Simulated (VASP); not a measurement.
HfS2, 3 atoms in the cell. The cell holds a slab with vacuum, 3 atoms: a = 3.606 Å, b = 3.606 Å, c = 32.000 Å, α = 90.00°, β = 90.00°, γ = 120.00°. The cell was built by a generator and needn't be a form met in nature.

```yaml
Program: VASP 6.6.1
Task: single point
Functional: PBE
Dispersion: D3(BJ)
Potentials_or_basis: VASP PAW PBE potentials, release 64 (Hf_pv, S)
Cutoff: 520 eV
k_mesh: 9 × 9 × 1
Occupations: gaussian, width 0.02 eV
Spin: no spin polarisation
Dipole_correction: yes
Further_INCAR_settings: ALGO = Normal; EDIFF = 1e-06; NBANDS = 18
```

Potentials or basis: VASP PAW PBE potentials, release 64 (Hf_pv, S).

Run with:

```console
$ cat potpaw_PBE.64/Hf_pv/POTCAR potpaw_PBE.64/S/POTCAR > POTCAR
$ mpirun -np 1 vasp_std > vasp.out
```

Hardware: 1 thread of Intel(R) Xeon(R) Platinum 8559C (Emerald Rapids), on a shared host.

Problem. Estimate the wall time of this run.

Solution. Wall time 96 s on 1 thread of Intel(R) Xeon(R) Platinum 8559C (Emerald Rapids), with other jobs on the host, peak memory 0.47 GiB. Counts: scf iterations 22, k points 12.
